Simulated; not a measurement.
# LuP: the cell at several levels of theory, part 2 of 2

The system is LuP as a honeycomb monolayer, a generated structure that needn't be the ground state.

Plane waves. The steps go on from the part before.

**3. r2SCAN: cell and atoms**

It starts from the cell of step 2.

The input, input.yaml:

```yaml
crystal:
  lattice:
    - [4.4747647482, 0.0, 0.0]
    - [-2.2373823741, 3.8752599479, 0.0]
    - [0.0, 0.0, 24.6]
  atoms:
    - { symbol: Lu, position: [0.3333333333, 0.6666666667, 0.3332493037] }
    - { symbol: P, position: [0.6666666667, 0.3333333333, 0.333417363] }
  periodic: [true, true, false]
kpoints:
  mp_grid: { grid: [6, 6, 1] }
hamiltonian:
  xc: r2scan
scf:
  occupations: { method: fermi_dirac, width: 0.02 }
relax:
  f_tol: 0.005
  cell: {}
```

Log, cut to the lines that bear on the results:

```text
[...]
Pseudopotentials: kind: paw
Pseudopotential: Lu, paw, valence charge 25, recommended cutoff 500 eV (meta_gga), Lu.paw
Pseudopotential: P, paw, valence charge 5, recommended cutoff 500 eV (meta_gga), P.paw
Functional definition: r2SCAN
[...]
Crystal: 2 atoms, lattice volume = 426.586 Å³
Basis set: ecut = 500 eV, 10823 PW (Γ), exchange–correlation on 144×144×720 points (64 copies of the dense FFT grid, shifted against one another)
Bands: 19, of which v1, the nominal top of the filled ones, is band 15 counted from 1 (14 counted from 0)
Symmetry: 6 space group operations
Space group: P3m1 (ITA 156), of the structure as read, at distance tolerance 7.5e-5 Å
k-points: 7 of 36 (time reversal used)
[...]
SCF iter   1: F=—  HF=-15503.762370 eV  |F-HF|=—  |Δ(HF+E_count)|=         —  Δρ=2.90e-3  dr2=2.37e-2  dr2_τ=2.23e-2  ethr=1.77e-3  ⟨swp⟩=9.9  Hψ=898  notcnv=0
[...]
  P = ½ c Tr σ = -0.0053 N/m
--- Band table (eV; the first three rows and the last of 7) ---
  k-point 0: bands = ["-62.1490", "-32.4805", "-32.0392", "-32.0392", "-13.8109", "-9.3397", "-9.3086", "-9.3086", "-9.2399", "-9.2399", "-9.1333", "-9.1138", "-5.9844", "-5.9844", "-5.2254", "-2.6838", "-0.6829", "-0.6829", "-0.1264"]
[...]
  ° read free of the cell's end (the report's vacuum.weakly_bound_levels)
--- Relaxed structure (2 steps of the walk, 2 accepted, 1 SCFs on fresh bases) ---
  F+E_penalty+E_count = -15503.77305517 eV   max|allowed force component| = 1.139e-3 eV/Å   (the final SCF, on the basis selected at the relaxed cell)
  cell:  # Å, volume = 423.4468 Å³
    - [4.458271979362649, 0.0, -2.3923880979574783e-81]
    - [-2.2291359896813243, 3.860976791108386, -2.6516929549808e-81]
    - [-1.3152143301707634e-80, -2.4426237612446197e-80, 24.6]
  atoms:
    - { symbol: Lu, position: [0.33333333333333337, 0.6666666666666667, 0.33328985524645105] }
    - { symbol: P, position: [0.6666666666666666, 0.3333333333333333, 0.333376811453549] }
```

Run time: 5.2 s. Hardware: 1 × NVIDIA H100 80GB HBM3 with 2 threads of AMD EPYC 7R13 (Zen 3), shared host; peak host memory 1.5 GiB.

The path of the relaxation:

```csv
step,energy change (meV/atom),largest force (eV/Å),area (Å²/atom)
1,0.0,0.0026,8.670
2,-0.7,0.0012,8.607
3,-0.7,0.0011,8.607
```

The table lists every geometry solved, with passes on a fresh basis, whose energies don't compare exactly with the rows above.

```
                       before  after    change
                a (Å)   4.475  4.458   -0.37 %
       area (Å²/atom)   8.670  8.607   -0.74 %
shortest distance (Å)   2.584  2.574   -0.37 %
        thickness (Å)   0.004  0.002  -0.002 Å
```

**4. Relaxation with PBEsol**

It starts from the cell of step 2.

Edit input.yaml of step 3 so:

```diff
@@ -12,3 +12,3 @@
 hamiltonian:
-  xc: r2scan
+  xc: pbesol
 scf:
```

Log, cut to the lines that bear on the results:

```text
[...]
[... 3 set-up lines as earlier in the session ...]
Functional definition: PBEsol
[...]
Crystal: 2 atoms, lattice volume = 426.586 Å³
Basis set: ecut = 420 eV, 8381 PW (Γ), exchange–correlation on 60×60×360 points (8 copies of the dense FFT grid, shifted against one another)
Bands: 19, of which v1, the nominal top of the filled ones, is band 15 counted from 1 (14 counted from 0)
[... 2 set-up lines as earlier in the session ...]
k-points: 7 of 36 (time reversal used)
[...]
SCF iter   1: F=—  HF=-15351.864962 eV  |F-HF|=—  |Δ(HF+E_count)|=         —  Δρ=1.88e-3  dr2=2.41e-2  ethr=1.77e-3  ⟨swp⟩=10.3  Hψ=986  notcnv=0
[...]
  P = ½ c Tr σ = 0.0010 N/m
--- Band table (eV; the first three rows and the last of 7) ---
  k-point 0: bands = ["-60.4033", "-31.3682", "-30.9631", "-30.9631", "-13.3419", "-9.2220", "-9.1908", "-9.1908", "-9.1222", "-9.1222", "-9.0163", "-9.0003", "-5.8472", "-5.8472", "-5.0927", "-2.9377", "-0.9875", "-0.9875", "-0.3529"]
[...]
  ° read free of the cell's end (the report's vacuum.weakly_bound_levels)
--- Relaxed structure (3 steps of the walk, 3 accepted, 1 SCFs on fresh bases) ---
  F+E_penalty+E_count = -15351.87418139 eV   max|allowed force component| = 5.666e-4 eV/Å   (the final SCF, on the basis selected at the relaxed cell)
  cell:  # Å, volume = 418.5644 Å³
    - [4.432494973122622, 0.0, -1.366702670104564e-80]
    - [-2.216247486561311, 3.8386532488710134, -2.199207736530757e-80]
    - [-7.513442063763837e-80, -1.829837329992968e-79, 24.6]
  atoms:
    - { symbol: Lu, position: [0.3333333333333333, 0.6666666666666666, 0.3332924440244029] }
    - { symbol: P, position: [0.6666666666666666, 0.33333333333333326, 0.3333742226755973] }
```

Run time: 6.5 s. Hardware: 1 × NVIDIA H100 80GB HBM3 with 2 threads of AMD EPYC 7R13 (Zen 3), shared host; peak host memory 1.3 GiB.

The steps:

| step | energy change (meV/atom) | largest force (eV/Å) | area (Å²/atom) |
| --- | --- | --- | --- |
| 1 | 0.0 | 0.0022 | 8.670 |
| 2 | -4.2 | 0.0008 | 8.518 |
| 3 | -4.2 | 0.0006 | 8.507 |
| 4 | -4.1 | 0.0006 | 8.507 |

The table lists every geometry solved, with passes on a fresh basis, whose energies don't compare exactly with the rows above.

```
                       before  after    change
                a (Å)   4.475  4.432   -0.94 %
       area (Å²/atom)   8.670  8.507   -1.88 %
shortest distance (Å)   2.584  2.559   -0.94 %
        thickness (Å)   0.004  0.002  -0.002 Å
```

**5. Relaxation with LDA**

The cell of step 2 is the starting point.

Edit input.yaml of step 4 so:

```diff
@@ -12,3 +12,3 @@
 hamiltonian:
-  xc: pbesol
+  xc: lda
 scf:
```

Log, cut to the lines that bear on the results:

```text
[...]
[... 3 set-up lines as earlier in the session ...]
Functional definition: SPW92
[...]
Crystal: 2 atoms, lattice volume = 426.586 Å³
Basis set: ecut = 420 eV, 8381 PW (Γ)
Bands: 19, of which v1, the nominal top of the filled ones, is band 15 counted from 1 (14 counted from 0)
[... 2 set-up lines as earlier in the session ...]
k-points: 7 of 36 (time reversal used)
[...]
SCF iter   1: F=—  HF=-15219.111199 eV  |F-HF|=—  |Δ(HF+E_count)|=         —  Δρ=2.29e-3  dr2=3.30e-2  ethr=1.77e-3  ⟨swp⟩=11.1  Hψ=994  notcnv=0
[...]
  P = ½ c Tr σ = 0.0056 N/m
--- Band table (eV; the first three rows and the last of 7) ---
  k-point 0: bands = ["-60.5370", "-31.4960", "-31.1090", "-31.1090", "-13.5661", "-9.4144", "-9.3820", "-9.3820", "-9.3119", "-9.3119", "-9.2048", "-9.1908", "-6.0572", "-6.0572", "-5.3015", "-3.2820", "-1.2209", "-1.2209", "-0.4688"]
[...]
  ° read free of the cell's end (the report's vacuum.weakly_bound_levels)
--- Relaxed structure (3 steps of the walk, 3 accepted, 1 SCFs on fresh bases) ---
  F+E_penalty+E_count = -15219.13631462 eV   max|allowed force component| = 3.155e-4 eV/Å   (the final SCF, on the basis selected at the relaxed cell)
  cell:  # Å, volume = 411.5640 Å³
    - [4.395272595449996, 0.0, -3.1223658993399646e-80]
    - [-2.197636297724998, 3.806417724217261, -1.3432381324656211e-80]
    - [-1.7165193132144705e-79, -1.8437152495860647e-79, 24.6]
  atoms:
    - { symbol: Lu, position: [0.3333333333333333, 0.6666666666666666, 0.33328813500906496] }
    - { symbol: P, position: [0.6666666666666666, 0.33333333333333326, 0.3333785316909351] }
```

It took 5.9 s on 1 × NVIDIA H100 80GB HBM3 with 2 threads of AMD EPYC 7R13 (Zen 3), shared host; peak host memory 1.3 GiB.

The path of the relaxation:

| step | energy change (meV/atom) | largest force (eV/Å) | area (Å²/atom) |
| --- | --- | --- | --- |
| 1 | 0.0 | 0.0027 | 8.670 |
| 2 | -14.6 | 0.0004 | 8.386 |
| 3 | -14.7 | 0.0003 | 8.365 |
| 4 | -14.5 | 0.0003 | 8.365 |

The table lists every geometry solved, with passes on a fresh basis, whose energies don't compare exactly with the rows above.

```
                       before  after    change
                a (Å)   4.475  4.395   -1.78 %
       area (Å²/atom)   8.670  8.365   -3.52 %
shortest distance (Å)   2.584  2.538   -1.78 %
        thickness (Å)   0.004  0.002  -0.002 Å
```

**6. Relaxation with HSE06**

Start: the result of step 3.

The input, input.yaml:

```yaml
crystal:
  lattice:
    - [4.4582719794, 0.0, 0.0]
    - [-2.2291359897, 3.8609767911, 0.0]
    - [0.0, 0.0, 24.6]
  atoms:
    - { symbol: Lu, position: [0.3333333333, 0.6666666667, 0.3332898552] }
    - { symbol: P, position: [0.6666666667, 0.3333333333, 0.3333768115] }
  periodic: [true, true, false]
kpoints:
  mp_grid: { grid: [6, 6, 1] }
hamiltonian:
  xc: hse06
scf:
  occupations: { method: fermi_dirac, width: 0.02 }
relax:
  f_tol: 0.005
  cell: {}
```

Log, cut to the lines that bear on the results:

```text
[...]
[... 3 set-up lines as earlier in the session ...]
Functional definition: HSE06
[...]
Crystal: 2 atoms, lattice volume = 423.447 Å³
Basis set: ecut = 420 eV, 8321 PW (Γ), exchange–correlation on 60×60×360 points (8 copies of the dense FFT grid, shifted against one another)
Bands: 19, of which v1, the nominal top of the filled ones, is band 15 counted from 1 (14 counted from 0)
[... 2 set-up lines as earlier in the session ...]
k-points: 7 of 36 (time reversal used)
[...]
SCF iter   1: F=—  HF=-15488.756299 eV  |F-HF|=—  |Δ(HF+E_count)|=         —  Δρ=1.65e-3  dr2=1.23e-2  ethr=1.77e-3  ⟨swp⟩=13.0  Hψ=664  notcnv=0
[...]
Frozen-core exchange: fock
[...]
  the weakly bound empty levels are not read free of the cell's end (exact_exchange)
  guard bands above this table: 2 of the run's 19 bands. The solve was not asked for them (output.publish_guard_bands: true or output.eigenvalues: true publishes all)
--- Relaxed structure (2 steps of the walk, 2 accepted, 1 SCFs on fresh bases) ---
  F+E_penalty+E_count = -15489.23242355 eV   max|allowed force component| = 7.448e-4 eV/Å   (the final SCF, on the basis selected at the relaxed cell)
  cell:  # Å, volume = 426.6337 Å³
    - [4.475016998979739, 1.2393804207556384e-18, -5.0839740356873694e-130]
    - [-2.2375084994898695, 3.8754784034836556, -6.841425951674799e-131]
    - [-2.8052519419284177e-129, -2.055510633024173e-129, 24.6]
  atoms:
    - { symbol: Lu, position: [0.3333333333333333, 0.6666666666666666, 0.3333094460990003] }
    - { symbol: P, position: [0.6666666666666665, 0.33333333333333326, 0.3333572206009996] }
```

It took 51 s on 1 × NVIDIA H100 80GB HBM3 with 2 threads of AMD EPYC 7R13 (Zen 3), shared host; peak host memory 3.4 GiB.

The steps:

| step | energy change (meV/atom) | largest force (eV/Å) | area (Å²/atom) |
| --- | --- | --- | --- |
| 1 | 0.0 | 0.0011 | 8.607 |
| 2 | -0.6 | 0.0007 | 8.671 |
| 3 | -0.7 | 0.0007 | 8.671 |

The table lists every geometry solved, with passes on a fresh basis, whose energies don't compare exactly with the rows above.

|  | before | after | change |
| --- | --- | --- | --- |
| a (Å) | 4.458 | 4.475 | +0.38 % |
| area (Å²/atom) | 8.607 | 8.671 | +0.75 % |
| shortest distance (Å) | 2.574 | 2.584 | +0.38 % |
| thickness (Å) | 0.002 | 0.001 | -0.001 Å |

**7. Results**

What follows sums up all 2 parts.

| level | a (Å) | area (Å²/atom) | SCF geometries |
| --- | --- | --- | --- |
| PBE | 4.475 | 8.670 | 5 |
| r2SCAN | 4.458 | 8.607 | 3 |
| PBEsol | 4.432 | 8.507 | 4 |
| LDA | 4.395 | 8.365 | 4 |
| HSE06 | 4.475 | 8.671 | 3 |

What this shows: The first relaxation changed the area by -7.6 % from the start. The area spreads over 3.7 % between the levels. LDA's area lies 3.5 % below PBE's.
